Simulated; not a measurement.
## Ni, simple cubic: geometry optimisation

Method: DFT, revPBE, plane waves (420 eV) with PAW, scalar-relativistic. (PAW data from PBE, frozen cores regenerated.)

k-point mesh 14×14×14, Fermi-Dirac smearing 0.1 eV, no spin polarisation. Cell and atoms relax.

Starting structure:

```
Ni
1.0
     2.27759    0.00000    0.00000
     0.00000    2.27759    0.00000
     0.00000    0.00000    2.27759
Ni
1
Direct
  0.00000 0.00000 0.00000
```

Problem. The pressure at the start is 14.4 GPa. By how much does the volume change?

Solution. From 11.81 to 12.89 Å³ per atom, 9.1 %. The final cell has a = 2.345 Å.

Problem. How much energy does the relaxation gain?

Solution. 44.3 meV per atom.

Spin polarisation is off here; a magnetic state may lie lower.

The revPBE relaxation behind this took 2.6 s (wall time) on 2 threads of Arm Neoverse V2. The host was shared, so the time is rough. The program was a development build.
